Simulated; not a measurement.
Trial structure of BaN, not yet relaxed:

This is a two-dimensional sheet: the third axis spans vacuum and isn't periodic.

```
CELL_PARAMETERS angstrom
4.86638 0.00000 0.00000
-2.43319 4.21441 0.00000
0.00000 0.00000 18.00000
ATOMIC_POSITIONS crystal
Ba 0.66667 0.33333 0.38963
Ba 0.33333 0.66667 0.61037
N 0.66667 0.33333 0.55939
N 0.33333 0.66667 0.44061
```

Computed with DFT PBE, scalar-relativistic, plane waves, PAW. Cutoff 420 eV; k points 6×6×1 on the computed 4-atom cell (Γ-centred); Gaussian smearing, width 0.10 eV; collinear spin from starting moments 0.0 0.0 1.0 1.0 μB.

The zero of energy is the elements' standard structures at the same level (N₂ as a molecule); no fitted shifts are applied.

Q: How far from equilibrium is it?

A: The largest force is 2.38 eV/Å, and the energy is +0.74 eV/atom against the elements. The shortest distance is 2.96 Å.

Q: Is it a good guess?

A: A rough one: relaxing gains about 0.53 eV/atom (the start's value is from the coarse mesh, so the gain is rough) in 13 ionic steps and ends at +0.20 eV/atom on the finer mesh. The symmetry stays p-3m1 (No. 72). The area per atom shrinks by 16.4 %, from 5.1 to 4.3 Å². The shortest distance goes from 2.96 Å (Ba–N) to 2.58 Å (Ba–N). In-plane cell: a = 4.451 Å, b = 4.451 Å, γ = 120.0°, thickness 3.02 Å between the outermost nuclei. Ba at height 0.00 Å has 4 N at 2.58–2.82 Å; N at height 2.82 Å has 4 Ba at 2.58–2.82 Å.

The last run used collinear spin, a 12×12×1 mesh for its 4-atom cell and Gaussian smearing of 0.10 eV. The magnetic state reached may not be the lowest. The relaxation can't lower the symmetry of the start, and the grade says only how near the guess is to its own end. Symmetry constrained the relaxation, so the result can be a saddle point.

Wall-clock times with 4 atoms in the input, where recorded: PBE single point, 38 s; PBE cell relaxation (2 runs), 3.3 to 3.8 min each. They ran on one thread of Arm Neoverse V1. Launch command: `dft run input.yaml --threads 1 --pin off --max-ram 2048MiB --backend cpu --events-out ev --progress --plain --runs-dir out`. This isn't a like-for-like benchmark. The hosts were shared, so the times are rough. The program was a development build.
